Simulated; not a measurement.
Crystal: CoP.

```xyz
2
Lattice="2.7391 0.0000 0.0000 0.0000 2.7391 0.0000 0.0000 0.0000 2.9604" Properties=species:S:1:pos:R:3 pbc="T T T"
Co    0.0000    0.0000    0.0000
P     1.3696    1.3696    1.4802
```

The cell was built by a generator and needn't be a form met in nature.

```yaml
Program: an electronic-structure code
Task: relaxation of cell and atoms
Functional: HSE06
Potentials_or_basis: built-in PAW
Cutoff: "420 eV (not typed: the program's choice for these potentials)"
k_mesh: 5 × 5 × 5
Occupations: fermi-dirac, width 0.05 eV
Spin: collinear spin, ferromagnetic start
Starting_moments: "[2.0, 0.0] μB"
```

At the start: volume 11.11 Å³/atom.

**Question.** How do energy, volume and symmetry change on relaxing?

**Answer.** It ends after 9 steps and the volume is 10.73 Å³/atom (-3.4 %); space group P4/mmm (No. 123, to 0.05 Å); moment 0.64 μB per cell.

The path:
| step | energy change (eV) | largest force (eV/Å) | volume (Å³) |
| --- | --- | --- | --- |
| 1 | 0.0000 | 0.0000 | 22.21 |
| 2 | -0.0102 | 0.0000 | 21.93 |
| 3 | -0.0196 | 0.0000 | 21.25 |
| 4 | -0.0240 | 0.0000 | 21.59 |
| 5 | -0.0261 | 0.0000 | 21.47 |
| 6 | -0.0261 | 0.0000 | 21.46 |
| 7 | -0.0246 | 0.0000 | 21.46 |
| 8 | -0.0246 | 0.0000 | 21.46 |
| 9 | -0.0246 | 0.0000 | 21.46 |

Final structure:
```yaml
crystal:
  lattice:
    - [2.67147, 0.00000, 0.00000]
    - [0.00000, 2.67147, 0.00000]
    - [0.00000, 0.00000, 3.00755]
  atoms:
    - { symbol: Co, position: [0.00000, 0.00000, 0.00000] }
    - { symbol: P, position: [0.50000, 0.50000, 0.50000] }
```

Caveat: the k mesh is coarse (spacing up to 0.46 Å⁻¹), so the values aren't converged, least of all with exact exchange; the magnetic or orbital state may not be the lowest; the plane-wave basis is chosen anew once the cell has moved, so the energies of steps on either side of that aren't comparable; a cell with one magnetic atom can't hold antiferromagnetic order, which such compounds often take; the PAW data sets come from PBE, with cores solved anew for the run's functional, which leaves a small shift of forces and pressure.

Cost: the HSE06 cell relaxation behind this (2 atoms in its input) took 2.7 min on one NVIDIA H100 GPU, with 2 threads of AMD EPYC 7R13 (Zen 3). The host was shared, and the program was a development build.
